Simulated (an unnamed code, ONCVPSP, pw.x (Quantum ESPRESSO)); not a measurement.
**pw.x on fcc N: one setting changed**

Potential: optimised norm-conserving Vanderbilt (ONCV), ONCVPSP 4.0.1.1 (patched build), PBE; core [He], reference 2s2 2p3; waves: 2s: rc 0.96 bohr, ncon 4, nbas 7, qcut 9.4 1/bohr, 2 projectors, debl 2 Ha; 2p: rc 2.55 bohr, ncon 4, nbas 7, qcut 6.2 1/bohr, 2 projectors, debl 1.6 Ha; d scattering state at 0.15 Ha: rc 2.55 bohr, ncon 4, nbas 9, qcut 3.7 1/bohr, 1 projector; local part: polynomial inside 0.70 bohr (lpopt 5, dvloc0 -1 Ha); core correction: none.

The reference run (k-mesh 18³, cutoffs 95/380 Ry, Fermi–Dirac 0.01 Ry, mixing_beta 0.4, conv_thr 1e-9, no spin) gives -1.26 GPa at 7.602 Å³/atom, where all-electron LAPW gives 0.28 GPa. This run, with its own iteration cap, changes occupations to fixed, a wrong or extreme entry chosen on purpose.

```
&control
  calculation='scf', prefix='x', pseudo_dir='./', outdir='./tmp', tstress=.true., disk_io='none'
/
&system
  ibrav=0, nat=1, ntyp=1, ecutwfc=95, ecutrho=380, nbnd=9,
  occupations='fixed'
/
&electrons
  conv_thr=1e-09, mixing_beta=0.4, electron_maxstep=70
/
ATOMIC_SPECIES
N 1.0 N.UPF
CELL_PARAMETERS angstrom
  0.00000000 1.56062762 1.56062762
  1.56062762 0.00000000 1.56062762
  1.56062762 1.56062762 0.00000000
ATOMIC_POSITIONS crystal
N 0.0000 0.0000 0.0000
K_POINTS automatic
18 18 18 0 0 0
```

```bash
pw.x < N.scf.in > N.scf.out
```

Task: How does the run end?

Result: It stops with "electrons: charge is wrong: smearing is needed".

```
Message from routine setup:
     the system is metallic, specify occupations
     Message from routine setup:
     using ibrav=0 with symmetry is DISCOURAGED, use correct ibrav instead
     lattice parameter (alat)  =       4.1707  a.u.
     unit-cell volume          =      51.3008 (a.u.)^3
     number of electrons       =         5.00
     number of Kohn-Sham states=            9
     kinetic-energy cutoff     =      95.0000  Ry
     charge density cutoff     =     380.0000  Ry
     scf convergence threshold =      1.0E-09
     Exchange-correlation= PBE
     number of k points=   195
     iteration #  1     ecut=    95.00 Ry     beta= 0.40
     Error in routine electrons (1):
     charge is wrong: smearing is needed
```

The run took about 7.4 s on one core of a shared host (Neoverse-N1, 64 threads, 124 GiB, load 57).

The version of Quantum ESPRESSO was 7.5.
